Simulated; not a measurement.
Input

```yaml
crystal:
  lattice:
    - [3.143965857, 0.0, 0.0]
    - [-1.5719829285, 2.7227543008, 0.0]
    - [0.0, 0.0, 5.0894642375]
  atoms:
    - { symbol: Zr, position: [0.3333333333, 0.6666666667, 0.25] }
    - { symbol: Zr, position: [0.6666666667, 0.3333333333, 0.75] }
hamiltonian:
  xc: lda
  pseudopotentials:
    kind: paw
    paw:
      Zr: "pseudopotentials/Zr.paw"
basis:
  ecutwfc: 420
  fft_grid_basis: typed
kpoints:
  mp_grid: { grid: [12, 12, 6], shift: [0, 0, 0] }
magnetization:
  spin_polarized: false
scf:
  occupations: { method: gaussian, width: 0.03 }
  lower_state_search: "off"
output:
  stress: true
  write_density: true
  write_potential: true
  elf: true
  volumetric_format: npy
```

Output

```
Warning: the record states the generating functional pbe (its physics header spells it `PBE`), which answers neither for hamiltonian.xc's functional nor for the lda family's — results may be inconsistent (PPs are generated against a specific XC)
Engine: dft, aarch64-unknown-linux-gnu
Pseudopotentials: kind: paw
Pseudopotential: Zr, paw, valence charge 12, recommended cutoff 420 eV (normal) 
Functional definition: SPW92
  exchange = slater_x
  correlation = pw_c
Crystal: 2 atoms, lattice volume = 43.567 Å³
Basis set: ecut = 420 eV, 845 PW (Γ)
Bands: 16, of which v1, the nominal top of the filled ones, is band 12 counted from 1 (11 counted from 0)
Symmetry: 24 space group operations
Space group: P63/mmc (ITA 194), of the structure as read, at distance tolerance 3.5e-5 Å
k-points: 76 of 864
Non-local potential: Zr, projectors of the file, l = 0: 3, l = 1: 2, l = 2: 2, l = 3: 2
PAW form: soft (Blöchl's): semilocal exchange-correlation on the pseudo side does not see the compensation charge
PAW frozen core: Zr, regenerated for the run's functional, and the local potential with it (the file was generated under x = pbe(κ = 0.804, μ = 0.2195149727645171), c = pbe(β = 0.06672455060314922))
PAW one-centre angular grid: Zr, 590 points (default); XC on 64 Gauss nodes
Initial density: superposition of atomic densities (neutral atoms: chi_scale 0, normalization atom), corrected by the library's trained network
Initial wavefunctions: pseudopotential atomic-orbital guess
Functional: x = slater, c = lda
SCF iter   1: F=—  HF=-8154.923462 eV  |F-HF|=—  |Δ(HF+E_count)|=         —  Δρ=5.71e-3  dr2=3.94e-3  ethr=1.77e-3  ⟨swp⟩=4.9  Hψ=5214  notcnv=0
SCF iter   2: F=—  HF=-8154.922466 eV  |F-HF|=—  |Δ(HF+E_count)|=   9.97e-4  Δρ=2.74e-3  dr2=8.27e-4  ethr=1.64e-5  ⟨swp⟩=2.6  Hψ=2660  notcnv=0
SCF iter   3: F=—  HF=-8154.922612 eV  |F-HF|=—  |Δ(HF+E_count)|=   1.47e-4  Δρ=1.93e-4  dr2=7.02e-6  ethr=3.45e-6  ⟨swp⟩=2.0  Hψ=2109  notcnv=0
SCF iter   4: F=—  HF=-8154.922612 eV  |F-HF|=—  |Δ(HF+E_count)|=   9.97e-8  Δρ=5.86e-5  dr2=1.08e-6  ethr=2.92e-8  ⟨swp⟩=2.0  Hψ=2109  notcnv=0
iter 5 did not close the SCF: its close was put off for the readings that it lacked (scf_convergence_deferred on its scf_iter line)
SCF iter   5: F=-8154.922612 eV  HF=-8154.922612 eV  |F-HF|=4.47e-10  |Δ(HF+E_count)|=   4.40e-7  Δρ=5.45e-6  dr2=5.37e-9  ethr=4.50e-9  ⟨swp⟩=2.1  Hψ=2079  notcnv=0
SCF iter   6: F=-8154.922612 eV  HF=-8154.922612 eV  |F-HF|=2.83e-10  |Δ(HF+E_count)|=   1.08e-9  Δρ=1.78e-6  dr2=6.52e-10  ethr=2.24e-11  ⟨swp⟩=4.3  Hψ=6503  notcnv=0
SCF 1 converged in 6 iterations: F = -8154.922612 eV  dr2 = 6.52e-10
SCF converged after 6 iterations
Free energy (F): -8154.922612 eV
Harris-Foulkes:  -8154.922612 eV  (|F-HF|=2.83e-10)
Internal energy: -8154.921960 eV  (E = F + TS)
E sigma→0 (E₀):  -8154.922286 eV
Entropy (-TS):   -0.000652 eV (-0.326 meV/atom)
Fermi energy:    14.838228 eV
--- Per-component energies (eV) ---
  E_band       = -170.606166
  E_kinetic    = 669.584382
  E_local      = -1200.894917  (includes V_loc(G=0)·N_el)
  E_nonlocal   = 170.254337
  E_hartree    = 370.317557
  E_xc         = -321.618590
  E_vxc        = -382.106197  (∫ρ·V_xc dr)
  E_paw        = -5698.995454  (= ΣΔE_a)
  E_vpaw       = -168.079535  (= ΣTr[D̂ρ^β])
  E_aug_tail   = 0.000047  (compensation charges beyond the density's cutoff)
  E_ewald      = -2144.310124
  E_core_change = 0.740802  (= ΣΔE_core)
  E_smearing   = -0.000652  (= −TS)
  E_closure    = -0.000000  (closes the sum)
  Σ components = -8154.922612   (vs F -8154.922612, Δ=0.00e0)
--- Stress (GPa, compression-positive) ---
        0.243465       0.000000      -0.000000
       -0.000000       0.243465      -0.000000
       -0.000000      -0.000000      -0.558778
  P = ⅓ Tr σ = -0.0239 GPa (-0.239 kbar)
--- Band table (eV; the first three rows and the last of 76) ---
  k-point 0: bands = ["-33.7384", "-33.5442", "-12.4262", "-11.3438", "-11.3438", "-11.2074", "-11.1830", "-11.1830", "9.0862", "11.6123", "15.7025", "15.7077", "15.7077", "16.2240", "16.4243", "16.4243"]
  k-point 1: bands = ["-33.7256", "-33.5575", "-12.3502", "-11.3331", "-11.3331", "-11.2956", "-11.1939", "-11.1939", "9.3303", "11.6091", "15.5257", "15.6094", "15.6094", "15.7785", "16.2579", "16.2579"]
  k-point 2: bands = ["-33.6906", "-33.5936", "-12.1390", "-11.5311", "-11.3039", "-11.3039", "-11.2236", "-11.2236", "9.9935", "11.4454", "15.0305", "15.1168", "15.5292", "15.5292", "15.9172", "15.9172"]
  k-point 75: bands = ["-33.5061", "-33.5061", "-12.1495", "-12.1495", "-11.8896", "-11.8896", "-11.4049", "-11.4049", "13.2551", "13.2551", "13.5129", "13.5129", "14.9066", "14.9066", "16.9124", "16.9124"]
```

Launched by

```sh
dft run input.yaml --threads 2 --pin off --max-ram 5120MiB --backend cpu --events-out ev --progress --plain --runs-dir out
```

On 2 threads of Arm Neoverse V2 (shared host) this took about 1.7 s of wall time and 3.1 s of CPU time, with 0.33 GiB at the peak.
